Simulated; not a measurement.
Two states of CoO

```
Co O
1.0
     4.23471    2.11736    2.11736
     2.11736    4.23471    2.11736
     2.11736    2.11736    4.23471
Co O
2 2
Direct
  0.00000 0.00000 0.00000
  0.50000 0.50000 0.50000
  0.25000 0.25000 0.25000
  0.75000 0.75000 0.75000
```

The numbers come from plane-wave PAW DFT: PBE, with U_eff = 1.69 eV on Co d (all-electron-ortho-atomic projectors), 420 eV, 7×7×7 Γ-centred k points, gaussian occupations (width 0.0248 eV). Nothing was relaxed.

State A: Co1 up, Co2 up (collinear spin). State B: Co1 up, Co2 down (collinear spin).

Q: Compare the two self-consistent states.

A: State B is lower by 67.9 meV an atom at zero smearing.

| state | free energy (meV/atom) | largest moment in a small sphere (μB) | net moment (μB/cell) | gap on mesh (eV) | pressure (GPa) | largest force (eV/Å) |
| --- | --- | --- | --- | --- | --- | --- |
| A | 67.9 | 2.56 | 6.00 | 0.52 | 9.8 | 0.10 |
| B | 0.0 | 2.45 | 0.00 | 1.20 | 6.4 | 0.00 |

Origin: a known structure type with other elements, at an estimated volume, so it need not be a known compound. Caveats: gaps of Fe, Co and Ni magnets come out low on these datasets; the state breaks the symmetry of the cell; an odd or shifted mesh can miss the band edges, so this level's true gap may be smaller.

Timing: of two timed runs behind this (inputs of 4 atoms), the shorter took 31 s of wall time and the longer 83 s, on one thread (processor not recorded). The program was a development build.
